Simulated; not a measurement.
The elements of this relaxed trial crystal are hidden behind letters.

```
lattice vectors (Å)
   5.7005    0.0000    0.0000
  -2.8502    4.9368    0.0000
   0.0000    0.0000    2.7847
fractional positions
X 0.3245 0.1622 0.0000
X 0.3333 0.6667 0.0000
X 0.8378 0.1622 0.0000
X 0.8378 0.6755 0.0000
Z 0.0000 0.0000 0.5000
Q 0.0012 0.5006 0.5000
Q 0.4994 0.9988 0.5000
Q 0.4994 0.5006 0.5000
```

Level of theory: DFT PBE, scalar-relativistic, plane waves, PAW. Settings of the last relaxation (8-atom cell): 420 eV, 12×12×14 k points, Gaussian smearing of 0.10 eV, no spin polarisation.

- Space group: P-6m2 (No. 187)
- Conventional cell: a = 5.700 Å, c = 2.785 Å
- Volume per atom: 9.80 Å³
- Density: 5.37 g/cm³
- Formation energy: −2.21 eV/atom
- Gap on the 12×12×14 mesh of the 8-atom cell: 0 eV (a metal)

Energies are uncorrected and count from the elements' standard states at the same level.

Task: X is a d-block element of period 4, Z is a p-block element of period 2 and Q is a p-block element of period 2. Which elements are they?

Result: X = Ti, Z = N, Q = O, so the formula is Ti4NO3. Density times volume gives a mean mass of 5.37 × 9.80/1.6605 = 31.7 u per atom, and this set has 31.7 u. Ti on a site of symmetry mm2 has 2 N at 2.12 Å, 4 O at 2.17 Å and 8 Ti at 2.77–2.93 Å; N is surrounded by 6 Ti at 2.12 Å; around O lie 6 Ti at 2.15–2.17 Å; 1 more site not described. Other sets within the hints have nearly the same mass, so mass alone doesn't settle it; this one was computed.

An odd number of electrons in the primitive cell allows no gap without spin; a larger cell or a magnetic state could open one. A structure relaxed within its symmetry needn't be a true minimum.

Wall-clock times with 8 atoms in the input, where recorded: PBE single point, 50 s; PBE cell relaxation (3 runs), 3.2 to 8 min each. They ran on one thread of Intel Xeon at 2.5 GHz (Skylake/Cascade Lake). Launch command: `dft run input.yaml --threads 1 --pin off --max-ram 2560MiB --backend cpu --events-out ev --progress --plain --runs-dir out`. Each time covers all that its run computed. The hosts were shared with other jobs. The program was a development build.
